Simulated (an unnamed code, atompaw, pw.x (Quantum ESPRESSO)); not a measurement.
Ru (Z = 44): does the PAW (atompaw) potential hold in the solid?

ruthenium, PAW, made with atompaw 4.2.0.5 (LDA (PW92), scalar-relativistic). Core [Ar] 3d10, reference 4s2 4p6 4d7 5s1 5p0. Waves: 4s (bound): rc 1.40 bohr; 5s (bound): rc 1.55 bohr; 4p (bound): rc 1.20 bohr; 5p (bound, empty): rc 2.45 bohr; 4d (bound): rc 2.45 bohr; 4d channel at -0.03 Ry: rc 2.45 bohr. Local part: bessel scheme, radius 1.85 bohr. Core correction: smooth core density matched at 2.40 bohr. Augmentation charge: sinc compensation charge, radius 1.85 bohr; PAW radius 2.45 bohr; waves and projectors: custom rrkj gramschmidtortho.

Crystal test: fcc Ru in pw.x 7.5, no spin, 15³ k-points, Fermi–Dirac smearing 0.01 Ry, cutoffs 120/900 Ry. The reference is all-electron LAPW (unnamed code) with the same functional, mesh and smearing; V0 and B0 come from Birch–Murnaghan fits to the pressures at five volumes. Errors are pseudo minus all-electron; Δ is the rms difference of the E(V) curves that follow from these fits, minima aligned, over ±6 % about the mean V0. Mesh and smearing are coarse, so the numbers serve the comparison and aren't converged zero-temperature values; the lattice is a test structure that the element need not adopt.

All-electron: a0 = 3.748 Å (V0 = 13.16 Å³/atom), B0 = 357.6 GPa.

Task: How far does the potential miss the all-electron equation of state?

Result: mean pressure error (GPa): +3.48; a0 (Å): 3.760; a0 error (%): +0.31; B0 error (%): -0.1; Δ (meV/atom): 9.6.

| V (Å³/atom) | P all-electron (GPa) | P pseudo (GPa) |
| --- | --- | --- |
| 12.471 | 21.99 | 26.36 |
| 12.799 | 10.74 | 14.60 |
| 13.127 | 0.99 | 4.40 |
| 13.455 | -7.45 | -4.41 |
| 13.783 | -14.75 | -12.02 |

Task: At the middle volume, how do free energy and pressure move when the wave cutoff is lowered (ecutrho held at 900 Ry)?

Result:

```json
{"cutoff (Ry)": "54", "shift of F (meV/atom)": "+68.1", "shift of P (GPa)": "-4.59"}
{"cutoff (Ry)": "72", "shift of F (meV/atom)": "+19.7", "shift of P (GPa)": "+0.06"}
{"cutoff (Ry)": "96", "shift of F (meV/atom)": "+8.8", "shift of P (GPa)": "-0.46"}
```

Input at the middle volume:

```
&control
  calculation='scf', prefix='x', pseudo_dir='./', outdir='./tmp', tstress=.true., disk_io='none'
/
&system
  ibrav=0, nat=1, ntyp=1, ecutwfc=120, ecutrho=900, nbnd=16,
  occupations='smearing', smearing='fd', degauss=0.01
/
&electrons
  conv_thr=1e-09, mixing_beta=0.4, electron_maxstep=70
/
ATOMIC_SPECIES
Ru 1.0 Ru.UPF
CELL_PARAMETERS angstrom
  0.00000000 1.87231319 1.87231319
  1.87231319 0.00000000 1.87231319
  1.87231319 1.87231319 0.00000000
ATOMIC_POSITIONS crystal
Ru 0.0000 0.0000 0.0000
K_POINTS automatic
15 15 15 0 0 0
```

```bash
pw.x < Ru.scf.in > Ru.scf.out
```

Lines of the output:

```
Message from routine setup:
     using ibrav=0 with symmetry is DISCOURAGED, use correct ibrav instead
     lattice parameter (alat)  =       5.0037  a.u.
     unit-cell volume          =      88.5854 (a.u.)^3
     number of electrons       =        16.00
     number of Kohn-Sham states=           16
     kinetic-energy cutoff     =     120.0000  Ry
     charge density cutoff     =     900.0000  Ry
     scf convergence threshold =      1.0E-09
     Exchange-correlation= SLA PW NOGX NOGC
     number of k points=   120  Fermi-Dirac smearing, width (Ry)=  0.0100
     iteration #  1     ecut=   120.00 Ry     beta= 0.40
     total energy              =    -422.67301940 Ry
     estimated scf accuracy    <       0.21660306 Ry
     iteration #  2     ecut=   120.00 Ry     beta= 0.40
     total energy              =    -422.70839505 Ry
     estimated scf accuracy    <       0.00217636 Ry
     iteration #  3     ecut=   120.00 Ry     beta= 0.40
     total energy              =    -422.70934660 Ry
     estimated scf accuracy    <       0.00292820 Ry
     iteration #  4     ecut=   120.00 Ry     beta= 0.40
     total energy              =    -422.71191570 Ry
     estimated scf accuracy    <       0.00367490 Ry
     iteration #  5     ecut=   120.00 Ry     beta= 0.40
     total energy              =    -422.71255955 Ry
     estimated scf accuracy    <       0.00018440 Ry
     iteration #  6     ecut=   120.00 Ry     beta= 0.40
     total energy              =    -422.71256627 Ry
     estimated scf accuracy    <       0.00002668 Ry
     iteration #  7     ecut=   120.00 Ry     beta= 0.40
     total energy              =    -422.71256677 Ry
     estimated scf accuracy    <       0.00000085 Ry
     iteration #  8     ecut=   120.00 Ry     beta= 0.40
     total energy              =    -422.71256682 Ry
     estimated scf accuracy    <       0.00000016 Ry
     iteration #  9     ecut=   120.00 Ry     beta= 0.40
     total energy              =    -422.71256682 Ry
     estimated scf accuracy    <          6.9E-09 Ry
     iteration # 10     ecut=   120.00 Ry     beta= 0.40
     the Fermi energy is    22.8065 ev
!    total energy              =    -422.71256682 Ry
     estimated scf accuracy    <          2.8E-10 Ry
     smearing contrib. (-TS)   =      -0.00431100 Ry
     The total energy is F=E-TS. E is the sum of the following terms:
     one-electron contribution =     -25.13089527 Ry
     hartree contribution      =      37.64329597 Ry
     xc contribution           =     -21.15505375 Ry
     ewald contribution        =    -165.86657661 Ry
     one-center paw contrib.   =    -248.19902616 Ry
     convergence has been achieved in  10 iterations
          total   stress  (Ry/bohr**3)                   (kbar)     P=       44.01
     Message from routine punch:
     Nothing written, as per user request (disk_io='none')
```

The run at the middle volume (120 k-points, 10 iterations) took about 28 s on one core of a shared host (AMD EPYC 9R45 96-Core Processor, 96 threads, 376 GiB, load 82).
